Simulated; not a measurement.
# Kick test of a cell of InGaP2

The structure comes from a generated guess, relaxed at this level; another structure or a mixture of phases may lie lower.

Level of theory: DFT PBE, scalar-relativistic, plane waves, PAW. Cutoff 420 eV; k points 8×8×6 on the computed 4-atom cell (Γ-centred); Gaussian smearing, width 0.02 eV; no spin polarisation.

The cell below (4 atoms, space group P-4m2 (No. 115)) is relaxed within its symmetry.

```
CELL_PARAMETERS angstrom
4.04244 0.00000 0.00000
0.00000 4.04244 0.00000
0.00000 0.00000 5.76632
ATOMIC_POSITIONS crystal
In 0.00000 0.00000 0.00000
Ga 0.50000 0.50000 0.50000
P 0.00000 0.50000 0.72917
P 0.50000 0.00000 0.27083
```

For the test a repeat of it with 8 atoms (edges 4.04, 5.77, 8.08 Å) was strained at random (σ = 1.5 % a component), the atoms were moved at random (σ = 0.15 Å), and all was relaxed again on a coarse 4×2×2 mesh (in the run’s order of axes) with 0.10 eV smearing, with no symmetry imposed.

Problem. Does it come back?

Solution. It returns, within 1 meV/atom of the unmoved cell on that mesh and with the same symmetry when read at 0.1 Å (P1 at 0.01 Å, so small strains and shifts remain). So it is stable against the distortions that fit this cell and that this random move excites. Modes that don't fit the cell aren't tested.

Wall times, where recorded: PBE single point (8 atoms), 6.8 s; PBE cell relaxation (2 runs, 4 to 8 atoms), 26 to 40 s each. They ran on one thread of Arm Neoverse V2. The times give a sense of scale, and aren't a controlled comparison. The hosts were shared, and the program was a development build.
